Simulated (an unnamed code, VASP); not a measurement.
## Two plane-wave programs on Ir

```
CELL_PARAMETERS angstrom
1.58858 0.91717 3.80397
-1.58858 0.91717 3.80397
0.00000 -1.83434 3.80397
ATOMIC_POSITIONS crystal
Ir 0.05770 0.05770 0.05770
Ir 0.94230 0.94230 0.94230
```

Alike in both runs: task relaxation of cell and atoms; functional PBE; k mesh 6 × 6 × 6; occupations gaussian, width 0.1 eV; no spin polarisation.

|  | VASP | unnamed code |
| --- | --- | --- |
| version | VASP 6.6.1 | unnamed code |
| potentials or method | VASP PAW PBE potentials, release 64 (Ir) | scalar-relativistic, plane waves, PAW |
| plane-wave cutoff (eV) | 600 | 420 |
| valence electrons in the cell | 18 | 34 |

|  | VASP | unnamed code | unnamed code less VASP |
| --- | --- | --- | --- |
| gap on the k mesh at the Fermi level, each at its own relaxed structure (eV) | none | none | - |
| relaxed volume (Å³/atom) | 15.18 | 15.16 | -0.019 |
| relaxed cell length with the largest relative difference (Å) | 5.012 | 5.010 | -0.0019 |
| energy change over the relaxation (meV/atom) | -20126 | -38045 | -17919.6 |

A gap of «none» marks a metal or a gap that the smearing closes. One of these differences is far larger than is usual between the two programs; its cause wasn't traced. The two sets of potentials don't hold the same shells in valence.

Caveats: the k mesh is coarse (spacing up to 0.39 Å⁻¹), so the values aren't converged. Spin-orbit coupling is left out, which matters for the levels of Ir.
